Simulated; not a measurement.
## EuSi, relaxed from a CsCl-type start to space group P4/mmm (read at 0.02 Å)

Method: PBE, scalar-relativistic; collinear spin; PAW, 420 eV, 10×10×5 k-mesh, Gaussian smearing of 0.05 eV; PAW files: the program's generated set soft_2.

```xyz
4
Lattice="3.3722 0.0000 0.0000 0.0000 3.3722 0.0000 0.0000 0.0000 8.2712" Properties=species:S:1:pos:R:3 pbc="T T T"
Eu    0.0000    0.0000    0.0000
Si    1.6861    1.6861    2.0678
Eu    0.0000    0.0000    4.1356
Si    1.6861    1.6861    6.2033
```

The structure was built from a prototype; whether the compound forms in it isn't claimed.

Magnetic state: antiferromagnetic, site spin moments Eu 6.70, -6.70 μB.

The geometry was relaxed with PBE to a residual pressure of 0.0 GPa and stays fixed; the gap of the first row includes a band path, the others are on their meshes. A negative pressure means that the level wants a smaller cell.

```csv
level,k-mesh,gap (eV),P (GPa),largest spin moment (μB),f electrons (Löwdin),rough cost (core-min)
PBE,10×10×5,metal,0.0,6.70,6.77,–
PBEsol,10×10×5,metal,-3.1,6.70,6.76,–
LDA,10×10×5,metal,-5.0,6.69,6.76,–
```

**Question.** What do the gap, the largest spin moment and the pressure become under PBE with spin–orbit coupling, moments started along [001] (10×10×5)?

**Answer.** Gap zero (metallic), pressure -0.4 GPa, largest spin moment 6.28 μB; cost of the order of 6 core-minutes. On the Eu 4f shell the spin moment is 6.61 μB and the orbital moment 0.28 μB, opposed to it, 6.33 μB net (projected on atomic orbitals, along the moments' axis).

**Question.** What do the gap, the largest spin moment and the pressure become under r²SCAN (10×10×5, 500 eV)?

**Answer.** Gap zero (metallic), pressure 0.8 GPa, largest spin moment 6.77 μB; cost about 120 core-seconds.

**Why the levels differ.**

The pressures rise from LDA over PBEsol to PBE. The gradient terms favour an uneven density and so weaken the binding; PBEsol's are smaller than PBE's, and LDA has none.

Site moments are integrated over atomic spheres, and over Gaussian weights of 0.5 Å with spin–orbit coupling, which catches less, so rows with and without it don't compare exactly; the coupling itself also lowers spin moments.

Without a U the 4f levels of Eu lie too near the Fermi level, so their share of the states there, and what hangs on it, is overstated. The run wasn't fully tested for a lower electronic state.

Levels after the first row that show no cost went on from its state.

Pressures are a third of the stress tensor's trace; costs are rough, on shared cores (Arm Neoverse V2).
